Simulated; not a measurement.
All numbers below come from an electronic-structure code, DFT PBE, scalar-relativistic, plane waves, PAW. All cells share a 420 eV cutoff and Γ-centred k meshes spaced about 0.3 Å⁻¹ or finer (0.25 for metals, 2π included). No spin polarisation in the final relaxations.

These are static total energies at zero pressure. All come from trial cells, and lower structures may exist.

Task: Order these relaxed structures of GaS5 by energy, lowest first, with the energy over the lowest of them.
A.

```
CELL_PARAMETERS angstrom
-3.42577 3.42577 2.54893
3.42577 -3.42577 2.54893
3.42577 3.42577 -2.54893
ATOMIC_POSITIONS crystal
Ga 0.25000 0.75000 0.50000
S 0.82488 0.77350 0.51171
S 0.68683 0.17512 0.94862
S 0.26179 0.31317 0.48829
S 0.22650 0.73821 0.05138
S 0.00000 0.00000 0.00000
```

B.

```
CELL_PARAMETERS angstrom
5.45064 0.00000 0.00000
-2.72532 4.72039 0.00000
0.00000 0.00000 4.94100
ATOMIC_POSITIONS crystal
Ga 0.00000 0.00000 0.50000
S 0.33333 0.66667 0.30519
S 0.33333 0.66667 0.69481
S 0.66667 0.33333 0.69481
S 0.66667 0.33333 0.30519
S 0.00000 0.00000 0.00000
```

C.

```
CELL_PARAMETERS angstrom
-3.58061 3.58061 2.38843
3.58061 -3.58061 2.38843
3.58061 3.58061 -2.38843
ATOMIC_POSITIONS crystal
Ga 0.00000 0.00000 0.00000
S 0.75532 0.75532 0.51064
S 0.24468 0.75532 0.00000
S 0.75532 0.24468 0.00000
S 0.24468 0.24468 0.48936
S 0.50000 0.50000 0.00000
```

Result: A (0 meV/atom), C (70 meV/atom), B (95 meV/atom). Forms: A I-4; C I4/mmm; B P6/mmm. Counting S atoms around Ga (those within 1.25 times the shortest such distance or 1.15 times the sum of covalent radii): A has Ga 4; C has Ga 6; B has Ga 2. A holds S–S units of three or more atoms (shortest 2.39 Å); C holds S–S chains (shortest 2.39 Å); B holds S–S pairs (shortest 1.93 Å). Even the lowest lies +0.21 eV/atom against the elements.

Weakly bound directions are ill-defined at this level, which has no dispersion term (P6/mmm), and this can change margins and order among such cells. In I-4, I4/mmm, P6/mmm an odd number of electrons in the primitive cell allows no gap without spin; a larger cell or a magnetic state could open one. The I-4 cell has imaginary phonons, to 148i cm⁻¹ on its k mesh, which in a cell without a gap can be an artefact. Without a clear test, and held by symmetry: I4/mmm and P6/mmm. Some candidate types were left out of the draw beforehand, so a known form may be missing.

Run times: 6 of the runs behind this (inputs of 6 atoms; 1 unconverged or failed) lasted 31 to 94 s of wall time each (median 40 s), on one thread of Intel Xeon Platinum 8488C (Sapphire Rapids). Launch command: `dft run input.yaml --threads 1 --pin off --max-ram 2560MiB --backend cpu --events-out ev --progress --plain --runs-dir out`. The hosts were shared with other jobs. The program was a development build.
